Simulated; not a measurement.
The calculation used an electronic-structure code, DFT PBE, scalar-relativistic, plane waves, PAW. Settings: cutoff 420 eV, Γ-centred meshes spaced at most about 0.3 Å⁻¹, and about 0.25 Å⁻¹ or finer for metals (2π included), Gaussian smearing. No spin polarisation in the final relaxations.

All energies are static (0 K, no zero-point motion).

Two forms of Al4NiPd3 were relaxed alike.

A. Space group P4/mmm (No. 123), tetragonal, a = 4.277 Å, c = 6.119 Å. Al has 2 Ni at 2.60 Å, 6 Pd at 2.60–2.66 Å and 6 Al at 2.95–3.17 Å; around Ni lie 8 Al at 2.60 Å and 6 Pd at 3.02–3.06 Å; Pd on its first site has 8 Al at 2.60 Å, 4 Ni at 3.02 Å and 2 Pd at 3.06 Å; Pd on its second site has 8 Al at 2.66 Å, 4 Pd at 3.02 Å and 2 Ni at 3.06 Å; Pd on its third site has 8 Al at 2.66 Å and 6 Pd at 3.02–3.06 Å.

B. Space group P4/mmm (No. 123), tetragonal, a = 6.073 Å, c = 3.030 Å. Around Al lie 2 Ni at 2.56 Å, 6 Pd at 2.63–2.70 Å and 6 Al at 2.91–3.16 Å; around Ni lie 8 Al at 2.56 Å, 2 Ni at 3.03 Å and 4 Pd at 3.04 Å; around Pd on a site of symmetry mmm lie 8 Al at 2.63 Å, 4 Pd at 3.03–3.04 Å and 2 Ni at 3.04 Å; around Pd on a site of symmetry 4/mmm lie 8 Al at 2.70 Å and 6 Pd at 3.03–3.04 Å.

Question: Which is lower in energy, and by how much?

Answer: B is lower, by 10 meV/atom. A has space group P4/mmm (No. 123), 14.0 Å³/atom and no gap on its mesh; B has space group P4/mmm (No. 123), 14.0 Å³/atom and no gap. Counting all near atoms (those within 1.25 times the shortest distance at each site; a plus sign parts nearer from farther groups), A has Al 8+6, Ni 8+6, Pd 8+6 and B has Al 14, Ni 8+6, Pd 8+6. Both come from invented guesses.

For metals, differences of a few meV/atom aren't resolved. Trial moments died out on the coarse mesh in P4/mmm; another magnetic start might hold. Cells relaxed within their symmetry can be saddle points.

Wall times with 8 atoms in the input, where recorded: PBE single point (2 runs), 68 to 70 s each; PBE cell relaxation (2 runs), 5 to 5.2 min each. They ran on one thread of Intel Xeon at 2.5 GHz (Skylake/Cascade Lake). Launch command: `dft run input.yaml --threads 1 --pin off --max-ram 2560MiB --backend cpu --events-out ev --progress --plain --runs-dir out`. This isn't a like-for-like benchmark. The hosts were shared, so the times are rough. The program was a development build.
